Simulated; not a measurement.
# AgI (rocksalt type): a single-point run

Aim: a sound single-point run of AgI (rocksalt type). The structure is shown as the input types it.

Program: an electronic-structure code. Level of theory: DFT, PBE, PAW with the program's default frozen-core files, scalar-relativistic. These are calculated values, not measurements.

### 1 Starting point

It takes space group Fm-3m (No. 225, cubic). Conventional cell: a = 6.219 Å, b = 6.219 Å, c = 6.219 Å, α = 90.00°, β = 90.00°, γ = 90.00°. Ag (site symmetry m-3m) has 6 I at 3.11 Å as nearest neighbours. Around I (site symmetry m-3m) lie 6 Ag at 3.11 Å.

As a file:

```
Ag I
1.0
     0.00000    3.10936    3.10936
     3.10936    0.00000    3.10936
     3.10936    3.10936    0.00000
Ag I
1 1
Cartesian
  0.0000 0.0000 0.0000
  3.1094 3.1094 3.1094
```

### 2 The run

File input.yaml:

```yaml
crystal:
  lattice:
    - [0.0, 3.1093624104, 3.1093624104]
    - [3.1093624104, 0.0, 3.1093624104]
    - [3.1093624104, 3.1093624104, 0.0]
  atoms:
    - { symbol: Ag, position: [0.0, 0.0, 0.0] }
    - { symbol: I, position: [0.5, 0.5, 0.5] }
kpoints:
  mp_grid: { grid: [11, 11, 11] }
scf:
  occupations: { method: fermi_dirac, width: 0.08 }
  max_iter: 2
hamiltonian:
  xc: pbe
  pseudopotentials: { kind: paw }
output:
  forces: true
  stress: true
  eigenvalues: true
  efg: { contact_densities: true }
```

On the command line:

```console
$ dft run input.yaml --threads 1 --pin off --max-ram 2048MiB --backend cpu --events-out ev --progress --plain --runs-dir out
```

**Question.** How will this run end, and is anything wrong with its input?

The SCF did not converge in 2 cycles. The density residual dr2 fell from 6.2e-4 to 2.0e-5 eV (threshold 1.0e-7) and was still falling. Nothing that it prints is a result.

In the input, scf.max_iter is 2. The cap on SCF cycles is too low for this system: the loop was cut off before the input and output densities agreed.

What to do: delete scf.max_iter (the default then holds).

Of two timed runs behind this (inputs of 2 atoms; 1 unconverged or failed), the shorter lasted 3.3 s of wall time and the longer 5.2 s, on one thread of Arm Neoverse V2. The hosts were shared with other jobs. The program was a development build.
